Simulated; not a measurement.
input.yaml

```yaml
crystal:
  lattice:
    - [5.504553147, 3.1780552412, 1.8970586856]
    - [-5.504553147, 3.1780552412, 1.8970586856]
    - [0.0, -6.3561104824, 1.8970586856]
  atoms:
    - { symbol: S, position: [0.6091983567, 0.379414196, 0.2755924308] }
    - { symbol: S, position: [0.2755924308, 0.6091983567, 0.379414196] }
    - { symbol: S, position: [0.379414196, 0.2755924308, 0.6091983567] }
    - { symbol: S, position: [0.3908016433, 0.620585804, 0.7244075692] }
    - { symbol: S, position: [0.7244075692, 0.3908016433, 0.620585804] }
    - { symbol: S, position: [0.620585804, 0.7244075692, 0.3908016433] }
hamiltonian:
  xc: pbe
  pseudopotentials:
    kind: paw
    paw:
      S: "pseudopotentials/S.paw"
basis:
  ecutwfc: 420
  fft_grid_basis: typed
kpoints:
  mp_grid: { grid: [6, 6, 6], shift: [0, 0, 0] }
magnetization:
  spin_polarized: false
scf:
  occupations: { method: fermi_dirac, width: 0.05 }
```

and its output:

```
Engine: dft, x86_64-unknown-linux-gnu
Pseudopotentials: kind: paw
Pseudopotential: S, paw, valence charge 6, recommended cutoff 420 eV (normal) 
Functional definition: PBE
  parameter kappa = 0.804
  parameter beta = 0.06672455060314922
  exchange = pbe_x(kappa = kappa, mu = beta*pi^2/3)
  correlation = pbe_c(beta = beta)
Crystal: 6 atoms, lattice volume = 199.120 Å³
Basis set: ecut = 420 eV, 3919 PW (Γ)
Bands: 24, of which v1, the nominal top of the filled ones, is band 18 counted from 1 (17 counted from 0)
Symmetry: 6 space group operations
Space group: R-3 (ITA 148), of the structure as read, at distance tolerance 5.8e-5 Å
k-points: 40 of 216
Non-local potential: S, projectors of the file, l = 0: 2, l = 1: 2, l = 2: 2
PAW form: soft (Blöchl's): semilocal exchange-correlation on the pseudo side does not see the compensation charge
PAW one-centre angular grid: S, 110 points (default); XC on 64 Gauss nodes
Initial density: superposition of atomic densities (neutral atoms: chi_scale 0, normalization atom), corrected by the library's trained network
Initial wavefunctions: pseudopotential atomic-orbital guess
Functional: x = pbe(κ = 0.804, μ = 0.2195149727645171), c = pbe(β = 0.06672455060314922)
SCF iter   1: F=—  HF=-5411.970412 eV  |F-HF|=—  |Δ(HF+E_count)|=         —  Δρ=2.58e-3  dr2=1.28e-2  ethr=1.77e-3  ⟨swp⟩=7.3  Hψ=5312  notcnv=0
SCF iter   2: F=—  HF=-5411.968262 eV  |F-HF|=—  |Δ(HF+E_count)|=   2.15e-3  Δρ=1.24e-3  dr2=2.15e-3  ethr=3.57e-5  ⟨swp⟩=2.0  Hψ=1974  notcnv=0
SCF iter   3: F=—  HF=-5411.969104 eV  |F-HF|=—  |Δ(HF+E_count)|=   8.42e-4  Δρ=3.15e-4  dr2=2.38e-4  ethr=5.97e-6  ⟨swp⟩=2.5  Hψ=1440  notcnv=0
SCF iter   4: F=—  HF=-5411.969259 eV  |F-HF|=—  |Δ(HF+E_count)|=   1.54e-4  Δρ=5.97e-5  dr2=1.63e-5  ethr=6.61e-7  ⟨swp⟩=2.5  Hψ=1493  notcnv=0
SCF iter   5: F=—  HF=-5411.969251 eV  |F-HF|=—  |Δ(HF+E_count)|=   7.40e-6  Δρ=1.75e-5  dr2=1.57e-6  ethr=4.52e-8  ⟨swp⟩=2.5  Hψ=1386  notcnv=0
SCF iter   6: F=-5411.969253 eV  HF=-5411.969253 eV  |F-HF|=6.71e-8  |Δ(HF+E_count)|=   1.39e-6  Δρ=3.64e-6  dr2=4.36e-8  ethr=2.78e-10  ⟨swp⟩=1.4  Hψ=2523  notcnv=0
SCF 1 converged in 6 iterations: F = -5411.969253 eV  dr2 = 4.36e-8
SCF converged after 6 iterations
Free energy (F): -5411.969253 eV
Harris-Foulkes:  -5411.969253 eV  (|F-HF|=6.71e-8)
Internal energy: -5411.969253 eV  (E = F + TS)
E sigma→0 (E₀):  -5411.969253 eV
Fermi energy:    1.975917 eV
--- Per-component energies (eV) ---
  E_band       = -188.112893
  E_kinetic    = 634.098969
  E_local      = -1488.199488  (includes V_loc(G=0)·N_el)
  E_nonlocal   = 173.605147
  E_hartree    = 520.065128
  E_xc         = -577.796967
  E_vxc        = -517.800174  (∫ρ·V_xc dr)
  E_paw        = -3601.585266  (= ΣΔE_a)
  E_vpaw       = -29.948642  (= ΣTr[D̂ρ^β])
  E_aug_tail   = 0.000010  (compensation charges beyond the density's cutoff)
  E_ewald      = -1072.156784
  E_smearing   = -0.000000  (= −TS)
  E_closure    = 0.000000  (closes the sum)
  Σ components = -5411.969253   (vs F -5411.969253, Δ=0.00e0)
```

Cost: the run behind this (6 atoms in its input) needed 10 s on one thread (processor not recorded). The program was a development build.
